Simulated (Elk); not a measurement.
# Eigenvalues along a path: HfN (Fm-3m)

```
cell (Å)
  0.0000 2.1113 2.1113
  2.1113 0.0000 2.1113
  2.1113 2.1113 0.0000
atom  nuclear charge  fractional position
  1  72.00  0.0000 0.0000 0.0000
  2  7.00  0.5000 0.5000 0.5000
```

The cell is a prototype at a set volume, not relaxed; it needn't be the stable phase.

All numbers are LDA results (with spin–orbit coupling) from Elk 11.2.3 (with local patches), with a Γ-centred 12×12×12 k mesh, Fermi–Dirac smearing of 0.027 eV, R·Kmax = 7.5, lmax = 8, sphere radii Hf 1.90, N 1.90 bohr, no spin polarisation. Methods: all-electron APW+lo with Dirac cores.

This run: nuclear charges 72.0 and 7.0.

Elk adds spin–orbit coupling in a second variation, which leaves splittings of heavy p states low (gaps of thallium halides came out 0.2 eV above those of Dirac's equation). Elk's basis wasn't converged run by run.

Path points, in fractions of the reciprocal vectors: Γ (0.000, 0.000, 0.000), X (0.500, 0.000, 0.500), U (0.625, 0.250, 0.625), K (0.375, 0.375, 0.750), L (0.500, 0.500, 0.500), W (0.500, 0.250, 0.750). The distance column jumps between branches of the path. Levels in eV from the Fermi level; bands 9 to 42, counted from the lowest band of the run. The gap is zero.

```
# k(1/Å) point b9 b10 b11 b12 b13 b14 b15 b16 b17 b18 b19 b20 b21 b22 b23 b24 b25 b26 b27 b28 b29 b30 b31 b32 b33 b34 b35 b36 b37 b38 b39 b40 b41 b42
0.000 Γ -18.50 -18.50 -12.94 -12.94 -12.94 -12.94 -12.85 -12.85 -11.35 -11.35 -11.13 -11.13 -11.13 -11.13 -11.13 -11.13 -3.12 -3.12 -2.93 -2.93 -2.93 -2.93 -0.71 -0.71 -0.71 -0.71 -0.41 -0.41 2.52 2.52 2.52 2.52 4.03 4.03
0.213 - -18.24 -18.24 -12.93 -12.93 -12.92 -12.92 -12.83 -12.83 -11.34 -11.34 -11.13 -11.13 -11.12 -11.12 -11.11 -11.11 -4.14 -4.14 -3.37 -3.37 -3.22 -3.22 -0.97 -0.97 -0.05 -0.05 0.15 0.15 2.64 2.64 3.41 3.41 4.73 4.73
0.425 - -17.62 -17.62 -12.91 -12.91 -12.90 -12.90 -12.82 -12.82 -11.30 -11.30 -11.14 -11.14 -11.11 -11.11 -11.10 -11.10 -5.98 -5.98 -3.82 -3.82 -3.61 -3.61 -1.77 -1.77 1.37 1.37 1.55 1.55 2.98 2.98 4.10 4.10 7.15 7.15
0.638 - -17.00 -17.00 -12.91 -12.91 -12.88 -12.88 -12.84 -12.84 -11.26 -11.26 -11.15 -11.15 -11.12 -11.12 -11.10 -11.10 -7.28 -7.28 -4.07 -4.07 -3.80 -3.80 -2.74 -2.74 3.06 3.06 3.19 3.19 3.57 3.57 4.80 4.80 9.66 9.66
0.850 - -16.80 -16.80 -12.90 -12.90 -12.84 -12.84 -12.83 -12.83 -11.22 -11.22 -11.12 -11.12 -11.11 -11.11 -11.10 -11.10 -7.54 -7.54 -4.08 -4.08 -3.77 -3.77 -3.63 -3.63 4.06 4.06 4.72 4.72 5.05 5.05 5.70 5.70 11.23 11.23
1.063 - -17.02 -17.02 -12.90 -12.90 -12.83 -12.83 -12.82 -12.82 -11.22 -11.22 -11.11 -11.11 -11.09 -11.09 -11.09 -11.09 -6.78 -6.78 -4.32 -4.32 -3.92 -3.92 -3.57 -3.57 4.69 4.69 6.00 6.00 6.39 6.39 6.78 6.78 11.54 11.54
1.275 - -17.35 -17.35 -12.89 -12.89 -12.83 -12.83 -12.83 -12.83 -11.22 -11.22 -11.11 -11.11 -11.09 -11.09 -11.08 -11.08 -5.73 -5.73 -4.76 -4.76 -3.69 -3.69 -3.36 -3.36 5.18 5.18 6.68 6.68 7.13 7.13 7.84 7.84 11.05 11.05
1.488 X -17.48 -17.48 -12.89 -12.89 -12.83 -12.83 -12.81 -12.81 -11.22 -11.22 -11.10 -11.10 -11.09 -11.09 -11.06 -11.06 -5.25 -5.25 -4.91 -4.91 -3.55 -3.55 -3.27 -3.27 5.36 5.36 6.87 6.87 7.33 7.33 8.37 8.37 10.92 10.92
1.663 - -17.36 -17.36 -12.89 -12.89 -12.83 -12.83 -12.81 -12.81 -11.22 -11.22 -11.09 -11.09 -11.09 -11.09 -11.06 -11.06 -5.50 -5.50 -4.98 -4.98 -3.75 -3.75 -3.12 -3.12 5.84 5.84 6.58 6.58 7.06 7.06 8.53 8.53 11.31 11.31
1.839 - -17.01 -17.01 -12.89 -12.89 -12.83 -12.83 -12.81 -12.81 -11.21 -11.21 -11.10 -11.10 -11.09 -11.09 -11.07 -11.07 -6.11 -6.11 -5.23 -5.23 -4.45 -4.45 -2.32 -2.32 5.77 5.77 6.39 6.39 7.19 7.19 8.74 8.74 11.51 11.51
2.014 U -16.52 -16.52 -12.87 -12.87 -12.84 -12.84 -12.81 -12.81 -11.19 -11.19 -11.11 -11.11 -11.09 -11.09 -11.07 -11.07 -6.98 -6.98 -5.64 -5.64 -5.17 -5.17 -0.99 -0.99 4.82 4.82 5.62 5.62 8.49 8.49 8.79 8.79 12.22 12.22
2.925 K -16.52 -16.52 -12.87 -12.87 -12.84 -12.84 -12.81 -12.81 -11.19 -11.19 -11.11 -11.11 -11.09 -11.09 -11.07 -11.07 -6.98 -6.98 -5.64 -5.64 -5.17 -5.17 -0.99 -0.99 4.82 4.82 5.62 5.62 8.49 8.49 8.79 8.79 12.22 12.22
3.123 - -15.96 -15.96 -12.85 -12.85 -12.84 -12.84 -12.79 -12.79 -11.15 -11.15 -11.11 -11.11 -11.08 -11.08 -11.04 -11.04 -7.97 -7.97 -6.30 -6.30 -5.57 -5.57 0.94 0.94 3.78 3.78 4.55 4.55 7.75 7.75 10.51 10.51 13.26 13.26
3.320 - -15.60 -15.60 -12.86 -12.86 -12.84 -12.84 -12.76 -12.76 -11.15 -11.15 -11.13 -11.13 -11.08 -11.08 -11.02 -11.02 -8.63 -8.63 -6.78 -6.78 -5.70 -5.70 2.77 2.77 3.05 3.05 3.42 3.42 6.81 6.81 11.41 11.41 12.02 12.02
3.517 - -15.64 -15.64 -12.88 -12.88 -12.84 -12.84 -12.78 -12.78 -11.18 -11.18 -11.15 -11.15 -11.10 -11.10 -11.06 -11.06 -8.59 -8.59 -6.86 -6.86 -5.61 -5.61 1.92 1.92 2.31 2.31 4.43 4.43 5.88 5.88 9.65 9.65 11.08 11.08
3.714 - -16.13 -16.13 -12.90 -12.90 -12.86 -12.86 -12.83 -12.83 -11.23 -11.23 -11.16 -11.16 -11.12 -11.12 -11.09 -11.09 -7.82 -7.82 -6.52 -6.52 -5.27 -5.27 1.14 1.14 1.34 1.34 4.13 4.13 4.84 4.84 8.32 8.32 9.56 9.56
3.912 - -16.89 -16.89 -12.91 -12.91 -12.90 -12.90 -12.84 -12.84 -11.29 -11.29 -11.15 -11.15 -11.13 -11.13 -11.10 -11.10 -6.60 -6.60 -5.78 -5.78 -4.70 -4.70 0.44 0.44 0.58 0.58 2.59 2.59 4.01 4.01 7.12 7.12 7.48 7.48
4.109 - -17.68 -17.68 -12.92 -12.92 -12.92 -12.92 -12.84 -12.84 -11.32 -11.32 -11.14 -11.14 -11.13 -11.13 -11.12 -11.12 -5.16 -5.16 -4.72 -4.72 -3.98 -3.98 -0.15 -0.15 0.02 0.02 1.06 1.06 3.39 3.39 5.26 5.26 5.67 5.67
4.306 - -18.28 -18.28 -12.93 -12.93 -12.92 -12.92 -12.84 -12.84 -11.34 -11.34 -11.13 -11.13 -11.12 -11.12 -11.11 -11.11 -3.75 -3.75 -3.59 -3.59 -3.29 -3.29 -0.55 -0.55 -0.41 -0.41 -0.03 -0.03 2.84 2.84 3.38 3.38 4.45 4.45
4.504 Γ -18.50 -18.50 -12.94 -12.94 -12.94 -12.94 -12.85 -12.85 -11.35 -11.35 -11.13 -11.13 -11.13 -11.13 -11.13 -11.13 -3.12 -3.12 -2.93 -2.93 -2.93 -2.93 -0.71 -0.71 -0.71 -0.71 -0.41 -0.41 2.52 2.52 2.52 2.52 4.03 4.03
4.718 - -18.23 -18.23 -12.93 -12.93 -12.93 -12.93 -12.84 -12.84 -11.34 -11.34 -11.13 -11.13 -11.12 -11.12 -11.12 -11.12 -3.80 -3.80 -3.58 -3.58 -3.54 -3.54 -0.40 -0.40 -0.37 -0.37 -0.11 -0.11 3.24 3.24 3.26 3.26 4.49 4.49
4.933 - -17.53 -17.53 -12.92 -12.92 -12.90 -12.90 -12.83 -12.83 -11.31 -11.31 -11.13 -11.13 -11.13 -11.13 -11.10 -11.10 -5.29 -5.29 -4.68 -4.68 -4.68 -4.68 0.15 0.15 0.42 0.42 0.58 0.58 4.91 4.91 4.96 4.96 5.59 5.59
5.148 - -16.60 -16.60 -12.90 -12.90 -12.90 -12.90 -12.84 -12.84 -11.27 -11.27 -11.14 -11.14 -11.13 -11.13 -11.10 -11.10 -6.89 -6.89 -5.79 -5.79 -5.75 -5.75 0.82 0.82 1.54 1.54 1.66 1.66 6.71 6.71 6.97 6.97 7.00 7.00
5.363 - -15.65 -15.65 -12.87 -12.87 -12.84 -12.84 -12.83 -12.83 -11.21 -11.21 -11.14 -11.14 -11.12 -11.12 -11.08 -11.08 -8.35 -8.35 -6.66 -6.66 -6.60 -6.60 1.80 1.80 2.86 2.86 2.99 2.99 7.32 7.32 8.93 8.93 9.03 9.03
5.577 - -14.92 -14.92 -12.85 -12.85 -12.83 -12.83 -12.72 -12.72 -11.14 -11.14 -11.10 -11.10 -11.07 -11.07 -11.06 -11.06 -9.55 -9.55 -7.21 -7.21 -7.15 -7.15 3.12 3.12 4.06 4.06 4.23 4.23 6.76 6.76 10.60 10.60 10.72 10.72
5.792 L -14.64 -14.64 -12.85 -12.85 -12.83 -12.83 -12.63 -12.63 -11.13 -11.13 -11.10 -11.10 -11.06 -11.06 -10.90 -10.90 -10.16 -10.16 -7.40 -7.40 -7.34 -7.34 4.12 4.12 4.58 4.58 4.80 4.80 5.87 5.87 11.40 11.40 11.51 11.51
5.968 - -14.77 -14.77 -12.84 -12.84 -12.83 -12.83 -12.65 -12.65 -11.12 -11.12 -11.10 -11.10 -11.06 -11.06 -10.92 -10.92 -9.94 -9.94 -7.28 -7.28 -7.17 -7.17 3.79 3.79 4.00 4.00 4.73 4.73 6.85 6.85 11.28 11.28 11.39 11.39
6.143 - -15.13 -15.13 -12.84 -12.84 -12.83 -12.83 -12.71 -12.71 -11.13 -11.13 -11.11 -11.11 -11.07 -11.07 -10.98 -10.98 -9.37 -9.37 -6.99 -6.99 -6.71 -6.71 2.81 2.81 3.37 3.37 5.01 5.01 8.11 8.11 10.93 10.93 11.21 11.21
6.318 - -15.58 -15.58 -12.85 -12.85 -12.83 -12.83 -12.76 -12.76 -11.14 -11.14 -11.11 -11.11 -11.08 -11.08 -11.02 -11.02 -8.61 -8.61 -6.58 -6.58 -6.17 -6.17 2.06 2.06 2.59 2.59 5.53 5.53 8.64 8.64 10.26 10.26 11.81 11.81
6.494 - -16.01 -16.01 -12.86 -12.86 -12.84 -12.84 -12.79 -12.79 -11.17 -11.17 -11.11 -11.11 -11.09 -11.09 -11.04 -11.04 -7.84 -7.84 -6.22 -6.22 -5.67 -5.67 1.62 1.62 1.92 1.92 6.18 6.18 8.40 8.40 9.43 9.43 13.20 13.20
6.669 - -16.29 -16.29 -12.87 -12.87 -12.83 -12.83 -12.81 -12.81 -11.18 -11.18 -11.10 -11.10 -11.08 -11.08 -11.05 -11.05 -7.21 -7.21 -6.03 -6.03 -5.32 -5.32 1.42 1.42 1.55 1.55 6.79 6.79 8.09 8.09 8.73 8.73 13.60 13.60
6.844 W -16.40 -16.40 -12.86 -12.86 -12.80 -12.80 -12.79 -12.79 -11.16 -11.16 -11.08 -11.08 -11.05 -11.05 -11.04 -11.04 -6.95 -6.95 -5.99 -5.99 -5.21 -5.21 1.36 1.36 1.47 1.47 7.05 7.05 8.00 8.00 8.46 8.46 13.61 13.61
7.030 - -16.58 -16.58 -12.87 -12.87 -12.82 -12.82 -12.81 -12.81 -11.19 -11.19 -11.08 -11.08 -11.07 -11.07 -11.07 -11.07 -6.53 -6.53 -5.90 -5.90 -5.15 -5.15 -0.30 -0.30 3.22 3.22 7.00 7.00 7.61 7.61 8.77 8.77 12.90 12.90
7.216 - -16.98 -16.98 -12.89 -12.89 -12.83 -12.83 -12.82 -12.82 -11.21 -11.21 -11.10 -11.10 -11.09 -11.09 -11.07 -11.07 -5.87 -5.87 -5.30 -5.30 -4.97 -4.97 -1.78 -1.78 4.97 4.97 6.66 6.66 7.22 7.22 8.91 8.91 11.75 11.75
7.402 - -17.34 -17.34 -12.89 -12.89 -12.83 -12.83 -12.81 -12.81 -11.22 -11.22 -11.09 -11.09 -11.09 -11.09 -11.06 -11.06 -5.49 -5.49 -4.96 -4.96 -4.01 -4.01 -2.90 -2.90 5.84 5.84 6.40 6.40 7.17 7.17 8.57 8.57 11.33 11.33
7.588 X -17.48 -17.48 -12.89 -12.89 -12.83 -12.83 -12.81 -12.81 -11.22 -11.22 -11.10 -11.10 -11.09 -11.09 -11.06 -11.06 -5.25 -5.25 -4.91 -4.91 -3.55 -3.55 -3.27 -3.27 5.36 5.36 6.87 6.87 7.33 7.33 8.37 8.37 10.92 10.92
```

Cost: the Elk run behind this (2 atoms in its input) took 3.8 min of wall time on one thread of Arm Neoverse N1. Launch command: `OMP_NUM_THREADS=1 elk`. The host was shared, so the time is rough.
